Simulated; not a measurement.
Level of theory: DFT PBE, scalar-relativistic, plane waves, PAW. Plane waves to 420 eV, a 12×12×4 mesh through Γ for the 6-atom cell and 0.02 eV Gaussian smearing; no spin polarisation.

The zero of energy is the elements' standard structures at the same level (F₂, N₂ as molecules); no fitted shifts are applied.

Question: Propose a candidate for a hexagonal semiconductor with formula FeNF, with a gap near 1.2 eV, a formation energy near −0.72 eV/atom and about 12 Å³ per atom, in a cell of 6 atoms.

Answer: FeNF, space group P6_3mc (No. 186). Fe has 3 N at 1.77 Å and 3 F at 2.09 Å; N is surrounded by 3 Fe at 1.77 Å; F has 3 Fe at 2.09 Å.

```
Fe N F
1.0
     2.85564    0.00000    0.00000
    -1.42782    2.47306    0.00000
     0.00000    0.00000   10.57698
Fe N F
2 2 2
Direct
  0.33333 0.66667 0.30698
  0.66667 0.33333 0.80698
  0.33333 0.66667 0.74698
  0.66667 0.33333 0.24698
  0.00000 0.00000 0.92882
  0.00000 0.00000 0.42882
```

* Volume per atom: 12.4 Å³
* Density: 4.0 g/cm³
* Energy over the elements: −0.719 eV/atom
* Gap on the 12×12×4 mesh of the 6-atom cell: 1.20 eV

The cell was found from a structure generator's guess, not taken from experiment. Other answers may fit too; this one was computed.

No dispersion correction is applied, so the spacing and binding between layers, chains or molecules are poorly described. Kohn–Sham gaps at this level usually fall short of measured ones. No Hubbard U is applied to the 3d shell of Fe. Trial moments died out on the coarse mesh, so the last step has no spin; another magnetic start might hold. Symmetry constrained the relaxation, so the result can be a saddle point.

Wall-clock times with 6 atoms in the input, where recorded: PBE single point, 10 s; PBE cell relaxation (2 runs), 91 s to 5.6 min each. They ran on one thread of Intel Xeon Platinum 8488C (Sapphire Rapids). Launch command: `dft run input.yaml --threads 1 --pin off --max-ram 2560MiB --backend cpu --events-out ev --progress --plain --runs-dir out`. Each time covers all that its run computed. The hosts were shared, so the times are rough. The program was a development build.
